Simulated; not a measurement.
**Mo started on a Ti site in cubic perovskite SrTiO3, 40 atoms, charge +2**

All numbers come from an electronic-structure code (PAW, plane waves, no spin–orbit coupling) at the single k point (¼, ¼, ¼) without its symmetry partners. The atoms were relaxed with PBEsol in a fixed cell; other functionals are single points on those atoms unless said otherwise. The valence top and gap of the host come from its small cell on a dense mesh, with the band extrema sought between the mesh points, lined up by the mean potential, PBEsol gap 1.85 eV, HSE06 gap 3.37 eV. The charge correction uses an assumed dielectric constant of 300.

Cell: a = 7.783 Å, b = 7.783 Å, c = 7.783 Å, α = 90.00°, β = 90.00°, γ = 90.00°.

Nearest atoms after relaxation, from the placed atom (for vacancies from the middle of the vacant sites): O at 1.87 Å, O at 1.87 Å, O at 1.87 Å, O at 1.95 Å, O at 1.95 Å, O at 1.95 Å, Sr at 3.44 Å, Sr at 3.44 Å.

Chemical potentials μ are those of reference phases of the elements at zero temperature by the same functional (the usual solids, diamond for C, grey Sn, and the molecules H2, N2, O2, F2, Cl2, Br2 and S8).

```tsv
functional	E(defect) − E(host) − Σ nμ + q·E_VBM (eV)	monopole (eV)	alignment (eV)	formation energy at E_F = VBM (eV)	moment (μB)	wall time, shared host
PBEsol	-0.14	0.03	-0.10	-0.21	0 (no spin)	19 s (relaxation)
HSE06	-1.23	0.03	-0.07	-1.27	0 (no spin)	38 s
```

(1) How does the monopole term follow by hand for this cubic cell?

HSE06 one-electron levels near the gap (the ten most localised at most), from the host's valence top, not corrected for the charge's images:

```
level (eV)  spin  filling  atoms sharing it  element of the atom with most weight
     -0.13  both     2.00              16.5                                spread
     -0.12  both     2.00              16.7                                spread
     -0.05  both     2.00              18.3                                spread
      3.30  both     0.00               4.1                                    Mo
      3.31  both     0.00               4.1                                    Mo
      3.34  both     0.00               4.1                                    Mo
```

All elements are taken at their own reference at once; growth conditions shift these energies, within the limits that competing phases set.

The ideal cubic host may itself distort, and that gain is in these energies.

The runs had no spin; a d shell or close levels can favour a state with a moment.

One k point and a cell of this size can leave errors of several tenths of an eV in such numbers.

## Answers

(1) q²·α·e²/(4πε₀)/(2εL) with the Madelung constant α = 2.837 and e²/4πε₀ = 14.40 eV·Å: 4 × 2.837 × 14.40 / (2 × 300 × 7.783) = 0.03 eV.
